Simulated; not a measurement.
**Structures of PPt3: which is lowest?**

Plane-wave DFT with scalar-relativistic PAW potentials, cutoff 420 eV, Γ-centred meshes chosen by cell and gap, Gaussian smearing with energies taken to zero width. Every cell was relaxed (cell and atoms) in a run of its own, within the symmetry of its start. Functional: PBE.

Relaxed structures (starts from databases or built by putting these elements on another compound's sites):
A. I4/mmm, 4 atoms in the computed cell, a = 3.921 Å, c = 8.015 Å; sites (symmetry × multiplicity) P 4/mmm × 2, Pt -4m2 × 4 + 4/mmm × 2; start: built
B. Pm-3m, 4 atoms in the computed cell, a = 4.484 Å; sites (symmetry × multiplicity) P m-3m × 1, Pt 4/mm.m × 3; start: built

Q: Rank them by energy. Could pressure change the order?

A:
| structure | group | E − E(lowest) (meV/atom) | V (Å³/atom) | gap on mesh (eV) |
| --- | --- | --- | --- | --- |
| A | I4/mmm | 0.0 | 15.40 | 0.00 |
| B | Pm-3m | 274 | 22.54 | 0.00 |

A is lowest, 274 meV/atom under B. The lowest is also the densest of these, so pressure wouldn't bring one of the others in at first order. Other structures may lie lower than all of these, and vibrations aren't counted.

Spin-orbit coupling is left out, which matters for the bands of heavy elements.

Of two timed runs behind this (PBE cell relaxation; inputs of 4 atoms), the shorter needed 27 s of wall time and the longer 3.8 min, on one thread of Arm Neoverse V1. Launch command: `dft run input.yaml --threads 1 --pin off --max-ram 2560MiB --backend cpu --events-out ev --progress --plain --runs-dir out`. The hosts were shared with other jobs. The program was a development build.
